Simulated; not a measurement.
# LiCl: a single-point run

Wanted: a converged single-point run for LiCl, and a check of what comes out. The structure is shown as the input types it.

Computed with an electronic-structure code (density functional or hybrid calculation with the settings of its input, plane waves (as first typed), unless a step's input says otherwise).

5 further runs of the same task are left out: 1 for a known fault of the program, 4 that didn't finish.

## Step 1: Starting point

The structure is cubic, space group Fm-3m (No. 225). Conventional cell: a = 5.112 Å, b = 5.112 Å, c = 5.112 Å, α = 90.00°, β = 90.00°, γ = 90.00°. Around Li (site symmetry m-3m) lie 6 Cl at 2.56 Å. Around Cl (site symmetry m-3m) lie 6 Li at 2.56 Å.

As a file:

```cif
data_structure
_symmetry_space_group_name_H-M 'P 1'
_symmetry_Int_Tables_number 1
_cell_length_a 3.6148
_cell_length_b 3.6148
_cell_length_c 3.6148
_cell_angle_alpha 60.000
_cell_angle_beta 60.000
_cell_angle_gamma 60.000
_cell_volume 33.40
loop_
_atom_site_label
_atom_site_type_symbol
_atom_site_fract_x
_atom_site_fract_y
_atom_site_fract_z
_atom_site_occupancy
Li1 Li 0.00000 0.00000 0.00000 1
Cl1 Cl 0.50000 0.50000 0.50000 1
```

## Step 2: The run

Input file input.yaml:

```yaml
crystal:
  lattice:
    - [0.0, 2.5560369945, 2.5560369945]
    - [2.5560369945, 0.0, 2.5560369945]
    - [2.5560369945, 2.5560369945, 0.0]
  atoms:
    - { symbol: Li, position: [0.0, 0.0, 0.0] }
    - { symbol: Cl, position: [0.5, 0.5, 0.5] }
kpoints:
  mp_grid: { grid: [6, 6, 6] }
hamiltonian:
  xc: pbesol
scf:
  occupations: { method: fixed }
  n_extra_bands: 4
  max_iter: 77
output:
  forces: true
  stress: true
  eigenvalues: true
basis:
  ecutwfc: 40
```

Launch:

```sh
> dft run input.yaml --threads 4 --pin off --max-ram 3686MiB --backend cpu --events-out ev --progress --plain --runs-dir out
```

What happens when this is run?

This run ends as converged, with warnings (cutoff below recommended). It gives a pressure of -22 GPa, which is large.

The suspect setting: basis.ecutwfc is 40. The cutoff lies far under what these potentials need. The potentials' recommended cutoff is 420 eV.

Run again and compare: delete basis.ecutwfc (the default then holds).

Timing: of two timed runs behind this (inputs of 2 atoms), the shorter needed 1.4 s of wall time and the longer 2.1 s, on 4 threads (processor not recorded). Among them: PBEsol single point, 2.1 s. The program was a development build.
